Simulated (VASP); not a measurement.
# B6As (P6/mmm) in VASP: relaxation of cell and atoms with PBE

Aim: the relaxation of cell and atoms of B6As with PBE.

Everything below comes from runs of VASP 6.6.1. Logs are shortened: lines on timing, memory, paths and dates and some standing lists are left out, and cuts for length are marked.

**1. The structure**

The structure is hexagonal, space group P6/mmm (No. 191). The conventional cell has a = 4.262 Å, b = 4.262 Å, c = 3.611 Å, α = 90.00°, β = 90.00°, γ = 120.00°. Around B (site symmetry m2m) lie 3 B at 1.42 Å. As (site symmetry 6/mmm) is surrounded by 12 B at 2.30 Å.

The cell was built by a generator and needn't be a form met in nature.

**2. Relaxation of cell and atoms, PBE**

INCAR reads:

```
ALGO = Normal ; EDIFF = 1E-7
EDIFFG = -0.01 ; ENCUT = 600
GGA = PE ; IBRION = 2
ISIF = 3 ; ISMEAR = 0
LASPH = T ; LCHARG = F
LREAL = F ; LWAVE = F
NELM = 100 ; NSW = 60
PREC = Accurate ; SIGMA = 0.05
```

KPOINTS reads:

```
k-points
0
Gamma
  7 7 7
```

POSCAR reads:

```
B6As
1.0
    4.2620692300      0.0000000000      0.0000000000
   -2.1310346200      3.6910602300      0.0000000000
    0.0000000000      0.0000000000      3.6114891500
B As
6 1
Direct
    0.0000000000      0.3336124100      0.5000000000
    0.6663875900      0.6663875900      0.5000000000
    0.3336124100      0.0000000000      0.5000000000
    0.0000000000      0.6663875900      0.5000000000
    0.3336124100      0.3336124100      0.5000000000
    0.6663875900      0.0000000000      0.5000000000
    0.0000000000      0.0000000000      0.0000000000
```

Potentials or basis: VASP PAW PBE potentials, release 64 (B, As).

Command:

```console
> cat potpaw_PBE.64/B/POTCAR potpaw_PBE.64/As/POTCAR > POTCAR
> mpirun -np 1 vasp_std > vasp.out
```

OUTCAR:

```text
EDIFF = 1E-7
   EDIFFG = -0.01
   ENCUT = 600
   GGA = PE
   IBRION = 2
   ISIF = 3
   ISMEAR = 0
   LASPH = T
   LREAL = F
   NELM = 100
   NSW = 60
   PREC = Accurate

 ion  position               nearest neighbor table
   1  0.000  0.334  0.500-   4 1.42   5 1.42   6 1.42   7 2.30   7 2.30
   2  0.666  0.666  0.500-   5 1.42   4 1.42   6 1.42   7 2.30   7 2.30
   3  0.334  0.000  0.500-   6 1.42   4 1.42   5 1.42   7 2.30   7 2.30
   4  0.000  0.666  0.500-   1 1.42   2 1.42   3 1.42   7 2.30   7 2.30
   5  0.334  0.334  0.500-   2 1.42   1 1.42   3 1.42   7 2.30   7 2.30
   6  0.666  0.000  0.500-   3 1.42   1 1.42   2 1.42   7 2.30   7 2.30
   7  0.000  0.000  0.000-   3 2.30   6 2.30   3 2.30   6 2.30   2 2.30   5 2.30   5 2.30   2 2.30
                             4 2.30   4 2.30   1 2.30   1 2.30

  LATTYP: Found a hexagonal cell.
 ALAT       =     4.2620692300
 C/A-ratio  =     0.8473558159

  Lattice vectors:

 A1 = (   4.2620692300,   0.0000000000,   0.0000000000)
 A2 = (  -2.1310346200,   3.6910602300,   0.0000000000)
 A3 = (   0.0000000000,   0.0000000000,   3.6114891500)

Analysis of symmetry for initial positions (statically):
=====================================================================
 Subroutine PRICEL returns:
 Original cell was already a primitive cell.

 Routine SETGRP: Setting up the symmetry group for a
 hexagonal supercell.

 Subroutine GETGRP returns: Found 24 space group operations
 (whereof 24 operations were pure point group operations)
 out of a pool of 24 trial point group operations.

The static configuration has the point symmetry D_6h.

Analysis of symmetry for dynamics (positions and initial velocities):
=====================================================================
 Subroutine PRICEL returns:
 Original cell was already a primitive cell.

 Routine SETGRP: Setting up the symmetry group for a
 hexagonal supercell.

 Subroutine GETGRP returns: Found 24 space group operations
 (whereof 24 operations were pure point group operations)
 out of a pool of 24 trial point group operations.

The dynamic configuration has the point symmetry D_6h.

 Subroutine INISYM returns: Found 24 space group operations
 (whereof 24 operations are pure point group operations),
 and found     1 'primitive' translations

----------------------------------------------------------------------------------------

                                     Primitive cell

  volume of cell :      56.8143

  direct lattice vectors                    reciprocal lattice vectors
     4.262069230  0.000000000  0.000000000     0.234627817  0.135462434  0.000000000
    -2.131034620  3.691060230  0.000000000     0.000000000  0.270924866  0.000000000
     0.000000000  0.000000000  3.611489150     0.000000000  0.000000000  0.276894090

  length of vectors
     4.262069230  4.262069236  3.611489150     0.270924867  0.270924866  0.276894090

  position of ions in fractional coordinates (direct lattice)
     0.000000000  0.333612410  0.500000000
     0.666387590  0.666387590  0.500000000
     0.333612410  0.000000000  0.500000000
     0.000000000  0.666387590  0.500000000
     0.333612410  0.333612410  0.500000000
     0.666387590  0.000000000  0.500000000
     0.000000000  0.000000000  0.000000000

  ion indices of the primitive-cell ions
   primitive index   ion index
                 1           1
                 2           2
                 3           3
                 4           4
                 5           5
                 6           6
                 7           7

----------------------------------------------------------------------------------------

 KPOINTS: k-points

Automatic generation of k-mesh.
 Grid dimensions read from file:
 generate k-points for:    7    7    7

 Generating k-lattice:

  Cartesian coordinates                     Fractional coordinates (reciprocal lattice)
     0.033518260  0.019351776  0.000000000     0.142857143  0.000000000  0.000000000
     0.000000000  0.038703552  0.000000000     0.000000000  0.142857143  0.000000000
     0.000000000  0.000000000  0.039556299     0.000000000  0.000000000  0.142857143

  Length of vectors
     0.038703552  0.038703552  0.039556299

  Shift w.r.t. Gamma in fractional coordinates (k-lattice)
     0.000000000  0.000000000  0.000000000

 Subroutine IBZKPT returns following result:
 ===========================================

 Found     32 irreducible k-points:

 Following reciprocal coordinates:
            Coordinates               Weight
  0.000000  0.000000  0.000000      1.000000
  0.142857  0.000000  0.000000      6.000000
  0.285714  0.000000  0.000000      6.000000
  0.428571  0.000000  0.000000      6.000000
  0.142857  0.142857  0.000000      6.000000
  0.285714  0.142857  0.000000     12.000000
[... 16 lines left out ...]
  0.428571  0.142857  0.285714     12.000000
  0.285714  0.285714  0.285714     12.000000
 [... further k-points ...]
   k-points           NKPTS =     32   k-points in BZ     NKDIM =     32   number of bands    NBANDS=     15
   number of dos      NEDOS =    301   number of ions     NIONS =      7
   total plane-waves  NPLWV =  38880
   dimension x,y,z NGX =    36 NGY =   36 NGZ =   30
   dimension x,y,z NGXF=    72 NGYF=   72 NGZF=   60
   ions per type =               6   1
   NGX,Y,Z   is equivalent  to a cutoff of  14.04, 14.04, 13.81 a.u.
   NGXF,Y,Z  is equivalent  to a cutoff of  28.08, 28.08, 27.62 a.u.
 SYSTEM =  unknown system
   PREC   = accura    normal or accurate (medium, high low for compatibility)
   ISTART =      0    job   : 0-new  1-cont  2-samecut
   ICHARG =      2    charge: 1-file 2-atom 10-const
   ISPIN  =      1    spin polarized calculation?
   LNONCOLLINEAR =      F non collinear calculations
   LSORBIT =      F    spin-orbit coupling
   LASPH  =      T    aspherical Exc in radial PAW
   ENCUT  =  600.0 eV  44.10 Ry    6.64 a.u.   8.51  8.51  7.21*2*pi/ulx,y,z
   NELM   =    100;   NELMIN=  2; NELMDL= -5     # of ELM steps
   EDIFF  = 0.1E-06   stopping-criterion for ELM
   LREAL  =      F    real-space projection
   EDIFFG = -.1E-01   stopping-criterion for IOM
   NSW    =     60    number of steps for IOM
   IBRION =      2    ionic relax: 0-MD 1-quasi-New 2-CG
   NFREE  =      1    steps in history (QN), initial steepest desc. (CG)
   ISIF   =      3    stress and relaxation
   ISYM   =      2    0-nonsym 1-usesym 2-fastsym
   POTIM  = 0.5000    time-step for ionic-motion
   TEBEG  =    0.0;   TEEND  =   0.0 temperature during run
   PSTRESS=    0.0 pullay stress
   NELECT =      23.0000    total number of electrons
   NUPDOWN=      -1.0000    fix difference up-down
   EMIN   =  10.00;   EMAX   =-10.00  energy-range for DOS
   EFERMI =   0.00;   METHOD = LEGACY
   ISMEAR =     0;   SIGMA  =   0.05  broadening in eV -4-tet -1-fermi 0-gaus
   EFERMI_NEDOS =   21; number of points for ismear=-14 and -15
   IALGO  =     38    algorithm
   IMIX   =      4    mixing-type and parameters
     AMIX     =   0.40;   BMIX     =  1.00
     AMIX_MAG =   1.60;   BMIX_MAG =  1.00
  volume/ion in A,a.u.               =       8.12        54.77
  Fermi-wavevector in a.u.,A,eV,Ry     =   1.211058  2.288567 19.955127  1.466660
  Thomas-Fermi vector in A             =   2.346585
   LORBIT       =      0    0 simple, 1 ext, 2 COOP (PROOUT), +10 PAW based schemes
   GGA     = PE    functional components
   LHFCALC =     F    Hartree Fock is set to
   AEXX    =    0.0000 exact exchange contribution
   IVDW    =     0    specifies the selected vdW correction
   LEPSILON=     F    determine dielectric tensor
   LRPA    =     F    only Hartree local field effects (RPA)
 conjugate gradient relaxation of ions
 non-spin polarized calculation
 Gauss-broadening in eV      SIGMA  =   0.05
  energy-cutoff  :      600.00
  volume of cell :       56.81
 maximum number of plane-waves:      1941
 NGX is ok and might be reduce to    36
   NGX = 17   NGY = 17   NGZ = 15

--------------------------------------- Ionic step        1  -------------------------------------------

 number of electron      23.0000002 magnetization

 Free energy of the ion-electron system (eV)
  ---------------------------------------------------
  ext. energy  EPLUGINS =         0.00000000
  ---------------------------------------------------
  free energy    TOTEN  =       -29.89093571 eV

  energy without entropy =      -29.88885794  energy(sigma->0) =      -29.88989682

 E-fermi :   6.1639     XC(G=0): -11.2876

 val. band max:        6.1305853576   @ k =   0.1429   0.0000   0.4286
 cond. band min:       6.1882767819   @ k =   0.2857   0.0000   0.4286
 fundamental gap:      0.0576914243
 Fermi energy:         6.1639041616

 k-point     1 :       0.0000    0.0000    0.0000
  band No.  band energies     occupation
      1     -10.2676      2.00000
      2      -2.8139      2.00000
      3      -1.8251      2.00000
      4      -1.8251      2.00000
      5      -1.1070      2.00000
      6      -0.4769      2.00000
      7       0.3088      2.00000
      8       0.3088      2.00000
      9       1.7079      2.00000
     10       8.1415      0.00000
     11       8.1415      0.00000
     12       8.8724      0.00000
[... 974 lines left out ...]
  FREE ENERGIE OF THE ION-ELECTRON SYSTEM (eV)
  ---------------------------------------------------
  free  energy   TOTEN  =       -39.3886732860 eV

  energy  without entropy=      -39.3814409162  energy(sigma->0) =      -39.38505710

[... ionic steps 4 to 8 ...]

--------------------------------------- Ionic step        9  -------------------------------------------

 number of electron      22.9999999 magnetization

------------------------ aborting loop because EDIFF is reached ----------------------------------------

  FORCE on cell =-STRESS in cart. coord.  units (eV):
  Direction    XX          YY          ZZ          XY          YZ          ZX
  --------------------------------------------------------------------------------------
  -------------------------------------------------------------------------------------
  Total       -0.0228353     -0.0228353      0.0445804      0.0000000      0.0000000      0.0000000
  in kB       -0.4420179     -0.4420179      0.8629334      0.0000000      0.0000000      0.0000000
  external PRESSURE =      -0.0070342 kB  Pullay stress =       0.0000000 kB
[... 67 lines left out ...]
  energy  without entropy=      -39.4171373702  energy(sigma->0) =      -39.42060428

--------------------------------------- Ionic step       11  -------------------------------------------

 number of electron      22.9999999 magnetization

 Free energy of the ion-electron system (eV)
  ---------------------------------------------------
  ext. energy  EPLUGINS =         0.00000000
  ---------------------------------------------------
  free energy    TOTEN  =       -39.42409707 eV

  energy without entropy =      -39.41721256  energy(sigma->0) =      -39.42065482

 E-fermi :   3.0701     XC(G=0):  -9.8300

 val. band max:        3.0662135399   @ k =   0.1429   0.0000   0.1429
 cond. band min:       3.0847760326   @ k =   0.1429   0.1429   0.2857
 fundamental gap:      0.0185624927
 Fermi energy:         3.0700835798

 k-point     1 :       0.0000    0.0000    0.0000
  band No.  band energies     occupation
      1     -10.7767      2.00000
      2      -4.4926      2.00000
      3      -4.3498      2.00000
      4      -4.3498      2.00000
      5      -2.5099      2.00000
      6      -2.5099      2.00000
      7      -1.0786      2.00000
      8      -1.0637      2.00000
      9       0.5163      2.00000
     10       4.4311      0.00000
     11       4.4311      0.00000
     12       5.3387      0.00000
[... 451 lines left out ...]
  FREE ENERGIE OF THE ION-ELECTRON SYSTEM (eV)
  ---------------------------------------------------
  free  energy   TOTEN  =       -39.4240970731 eV

  energy  without entropy=      -39.4172125615  energy(sigma->0) =      -39.42065482

 reached required accuracy - stopping structural energy minimisation
```

Run time: 3.3 min. Hardware: 1 thread of Intel Xeon Platinum 8259CL at 2.50GHz (Skylake/Cascade Lake), shared host; peak memory 0.21 GiB.

Results:

```yaml
Free_energy: -39.4241 eV
Relaxed_volume: 11.83 Å³/atom
Relaxed_cell: a = 5.103 Å, b = 5.103 Å, c = 3.672 Å, α = 90.00°, β = 90.00°, γ = 120.00°
Space_group_after_relaxing_to_0.05_Å: P6/mmm (No. 191)
Energy_gained_by_relaxing: 1361.9 meV/atom
Ionic_steps: 11
Pressure_after_relaxing: 0.0 GPa
Largest_force_after_relaxing: 0.004 eV/Å
Band_gap_on_the_k_mesh: none (metal or under the smearing width)
```

Forces in eV/Å, atoms in the order of the input:
```
B   -0.002  0.004  0.000
B   -0.002 -0.004  0.000
B    0.004  0.000  0.000
B    0.002 -0.004  0.000
B    0.002  0.004  0.000
B   -0.004  0.000  0.000
As   0.000  0.000  0.000
```

Step by step:
```csv
step,energy change (eV),largest force (eV/Å),pressure (GPa),volume (Å³)
1,0.0000,0.1576,116.09,56.81
2,-4.7293,0.4753,-26.28,116.58
3,-9.4977,0.5163,-2.39,84.06
4,-9.5084,0.5229,-0.98,83.25
5,-9.5100,0.5282,0.07,82.66
6,-9.5261,0.2786,0.28,82.67
7,-9.5331,0.0004,0.14,82.67
8,-9.5331,0.0096,0.14,82.67
9,-9.5331,0.0103,0.00,82.77
10,-9.5331,0.0106,-0.03,82.79
11,-9.5332,0.0042,0.00,82.80
```

Final structure:
```
B As
1.0
     5.10256    0.00000    0.00000
    -2.55128    4.41895    0.00000
     0.00000    0.00000    3.67223
B As
6 1
Direct
  0.00000 0.33182 0.50000
  0.66818 0.66817 0.50000
  0.33182 0.00000 0.50000
  0.00000 0.66817 0.50000
  0.33183 0.33182 0.50000
  0.66817 0.00000 0.50000
  0.00000 0.00000 0.00000
```

Levels at points of the mesh, in eV from the Fermi level:
| k point | band 9 | band 10 | band 11 | band 12 | band 13 | band 14 |
| --- | --- | --- | --- | --- | --- | --- |
| (0.00, 0.00, 0.00) | -2.55 | 1.36 | 1.36 | 2.27 | 2.27 | 2.55 |

Caveat: the volume moved by over 15 % at a fixed basis, so the end points are rough.

**3. The reference run**

An earlier run on the cell as given: functional PBE; potentials or basis VASP PAW PBE potentials, release 64 (B, As); cutoff 520 eV; k mesh 7 × 7 × 7; occupations fermi-dirac, width 0.05 eV; no spin polarisation.

- Pressure: 116.1 GPa
- Largest force: 0.162 eV/Å
- Band gap on the k mesh: none (metal or under the smearing width)
